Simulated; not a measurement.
# TiO: a sweep of the smearing

One table from this session's results is given with a row withheld; the runs are named, their logs left out.

Computed with an electronic-structure code (DFT, PBE, all-electron LAPW, scalar-relativistic, unless a step's input says otherwise).

1 further run of the same task is left out (set aside as unsound or not needed).

**Starting point**

It takes space group Fm-3m (No. 225, cubic). Conventional cell: a = 4.281 Å, b = 4.281 Å, c = 4.281 Å, α = 90.00°, β = 90.00°, γ = 90.00°. Ti (site symmetry m-3m) has 6 O at 2.14 Å as nearest neighbours. Around O (site symmetry m-3m) lie 6 Ti at 2.14 Å.

Structure file:

```
CELL_PARAMETERS angstrom
0.00000 2.14056 2.14056
2.14056 0.00000 2.14056
2.14056 2.14056 0.00000
ATOMIC_POSITIONS crystal
Ti 0.00000 0.00000 0.00000
O 0.50000 0.50000 0.50000
```

The structure (rocksalt type) was typed from a prototype and relaxed by PAW; whether it is the ground state wasn't tested.

Atoms are numbered in the order of the input: Ti1, O2.

Set-up of the first run:

Contents of input.yaml:

```yaml
crystal:
  lattice:
    - [0.0, 2.1405642407, 2.1405642407]
    - [2.1405642407, 0.0, 2.1405642407]
    - [2.1405642407, 2.1405642407, 0.0]
  atoms:
    - { symbol: Ti, position: [0.0, 0.0, 0.0] }
    - { symbol: O, position: [0.5, 0.5, 0.5] }
kpoints:
  mp_grid: { grid: [14, 14, 14] }
scf:
  occupations: { method: fermi_dirac, width: 0.15 }
hamiltonian:
  xc: pbe
  pseudopotentials: { kind: all_electron, lapw: { basis_error: 0.0005 } }
output:
  forces: true
  stress: true
  eigenvalues: true
```

Among the steps run: With Fermi–Dirac smearing of 0.15 eV; With Methfessel–Paxton smearing of 0.2 eV; With Fermi–Dirac smearing of 0.01 eV; With Gaussian smearing of 0.2 eV; With tetrahedron filling.

One of the session's tables, all rows but one given; the rest of the session is left out.

| smearing | energy from the first row (meV/atom) |
| --- | --- |
| Fermi–Dirac smearing of 0.15 eV | 0.00 |
| Methfessel–Paxton smearing of 0.2 eV | -1.00 |
| Fermi–Dirac smearing of 0.01 eV | ? |
| Gaussian smearing of 0.2 eV | -0.80 |
| tetrahedron filling | -0.42 |

Estimate the missing values for Fermi–Dirac smearing of 0.01 eV.

The run gave: energy from the first row (meV/atom): -0.73. In the column «energy from the first row (meV/atom)» it lies between Gaussian smearing of 0.2 eV (-0.80) and tetrahedron filling (-0.42).

Energies are those extrapolated to zero smearing.

To keep in mind: Warnings in the runs' records: tetrahedron derivatives may miss energy slope, band table not solved further.

Time and hardware: 5 timed runs behind this (inputs of 2 atoms) needed 11 to 14 s of wall time each (median 14 s), on one thread (processor not recorded). The program was a development build.
